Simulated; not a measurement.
**Charge transition levels of Si started on a N site in zincblende AlN**

Supercell of 64 atoms (a = 8.755 Å, b = 8.755 Å, c = 8.755 Å, α = 90.00°, β = 90.00°, γ = 90.00°), the single k point (¼, ¼, ¼) without its symmetry partners, the program with PAW and plane waves, without spin–orbit coupling. Each charge state was relaxed with PBEsol; other functionals are single points on PBEsol atoms; where several starts ran, each row takes the lowest. The valence top and gap of the host come from its small cell on a dense mesh, with the band extrema sought between the mesh points, lined up by the mean potential. Energies hold the monopole and alignment terms (assumed dielectric constant 8.5) and put the Fermi level at the host's valence top.

PBEsol (host gap 3.19 eV):

```
charge  energy less that of q = +1 (eV)  moment (μB)  nearest atoms to the placed atom or the middle of the vacant sites (Å)
    +1                            0.000          2.0                                      Al 2.22, Al 2.30, Al 2.30, Al 2.30
     0                            1.801          1.0                                      Al 2.21, Al 2.21, Al 2.25, Al 2.27
    −1                            4.302  0 (no spin)                                      Al 2.19, Al 2.19, Al 2.19, Al 2.19
```

Q: Where do the PBEsol transition levels lie? A level (q/q′) is [E(q′) − E(q)]/(q − q′).

A: Among the charges computed, from the valence top: (+1/0) at 1.80 eV; (0/−1) at 2.50 eV.

HSE06 (host gap 4.55 eV):

```
charge  energy less that of q = +1 (eV)  moment (μB)  nearest atoms to the placed atom or the middle of the vacant sites (Å)
    +1                            0.000          2.0                                      Al 2.22, Al 2.30, Al 2.30, Al 2.30
     0                            2.542          1.0                                      Al 2.21, Al 2.21, Al 2.25, Al 2.27
    −1                            5.847  0 (no spin)                                      Al 2.19, Al 2.19, Al 2.19, Al 2.19
```

Q: Where do the HSE06 transition levels lie? A level (q/q′) is [E(q′) − E(q)]/(q − q′).

A: Among the charges computed, from the valence top: (+1/0) at 2.54 eV; (0/−1) at 3.31 eV.

Q: By HSE06 the formation energies against the elements at the valence top are 6.33 eV (q = +1), 8.88 eV (q = 0), 12.18 eV (q = −1). Which of these states is stable with the Fermi level 3.41 eV above the valence top?

A: E(q) + q·E_F gives 9.74 eV (q = +1), 8.88 eV (q = 0), 8.77 eV (q = −1), so q = −1 (charges beyond the list could lie lower).

Silicon in place of nitrogen acts as a deep acceptor, not a source of free holes: both functionals put (+1/0) near mid-gap and (0/−1) in the upper part of the gap. Silicon brings one valence electron fewer than nitrogen, and its 3p orbitals lie well above N 2p, so the p-like Si–Al bonding states probably rise out of the valence band and hold the holes locally. The moments of 2.0 and 1.0 μB for q = +1 and 0 fit two and one unpaired electrons in this shell. Filling it shortens the Si–Al contacts on average, as expected for states of bonding character and for weaker repulsion between the centre and the Al cations.

HSE06 raises both levels from the valence top, probably in large part because it lowers the valence edge. With the Fermi level at 3.41 eV, the negative state is only slightly favoured over the neutral one. Whether silicon prefers this site to the aluminium site, where it would be a donor, remains open.

Wall times, where recorded: PBEsol single point (5 runs), 0.7 to 13 s each on 7 to 8 threads, plus one NVIDIA GB300 GPU for 2 of the runs; PBEsol relaxation (3 runs, 64 atoms), 4.2 to 5.1 s each on one NVIDIA GB200 GPU, with 8 threads; HSE06 single point (8 runs), 7.9 s to 1.8 min each on 2 to 8 threads, plus one NVIDIA GB200 or GB300 GPU for 4 of the runs. They ran on 2 to 8 threads of Arm Neoverse V2 (where recorded), plus one NVIDIA GB200 or GB300 GPU for 9 of the runs. Each time covers all that its run computed. Some machines were shared, and the program was a development build.
